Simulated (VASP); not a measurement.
Set up this calculation in VASP 6.6.1, as the native input.

| Item | Value |
| --- | --- |
| Task | single point |
| Functional | PBEsol |
| Potentials or basis | VASP PAW PBE potentials, release 64 (Sn_d, P, Zn) |
| Cutoff | 520 eV |
| k mesh | 5 × 5 × 2, shifted |
| Occupations | fermi-dirac, width 0.0119 eV |
| Spin | no spin polarisation |
| Dipole correction | no |
| Further INCAR settings | ALGO = Fast; EDIFF = 1e-07; NBANDS = 40 |

The structure of ZnSnP lies in POSCAR:

```
ZnSnP
1.0
    2.1230269200      3.5863165800     -0.0424950800
   -2.1500892300      3.6019411700     -0.0103587800
   -0.0673166000     -0.0639209500      8.7993826000
Sn P Zn
2 2 2
Direct
    0.3443790000      0.3413240000      0.2587290000
    0.6217710000      0.7064860000      0.7509480000
    0.0183050000      0.9808300000      0.9993930000
    0.0102070000      0.0083020000      0.4962920000
    0.2965610000      0.3542240000      0.7487300000
    0.6412920000      0.7139820000      0.2555750000
```

The cell was built by a generator and needn't be a form met in nature.

The input as run:

INCAR

```
PREC = Accurate ; ENCUT = 520
EDIFF = 1E-7 ; ISMEAR = -1
SIGMA = 0.0119 ; LREAL = False
LASPH = True ; NELM = 100
ALGO = Fast ; ISIF = 2
LWAVE = False ; LCHARG = False
GGA = PS ; NBANDS = 40
```

KPOINTS

```
Automatic mesh
0
Gamma
  5 5 2
  0 0.5 0
```

Potentials or basis: VASP PAW PBE potentials, release 64 (Sn_d, P, Zn).

Launch:

```bash
$ cat potpaw_PBE.64/Sn_d/POTCAR potpaw_PBE.64/P/POTCAR potpaw_PBE.64/Zn/POTCAR > POTCAR
$ mpirun -np 1 vasp_std > vasp.out
```

Results of the run:

```
Pressure               : 0.8 GPa
Largest force          : 1.877 eV/Å
Band gap on the k mesh : none (metal or under the smearing width)
```

Caveat: the PAW data sets were made with another functional, which shifts forces and pressure a little.

Wall time 2.9 min on 1 thread of Intel(R) Xeon(R) Platinum 8488C (Sapphire Rapids), on a shared host, peak memory 0.32 GiB.
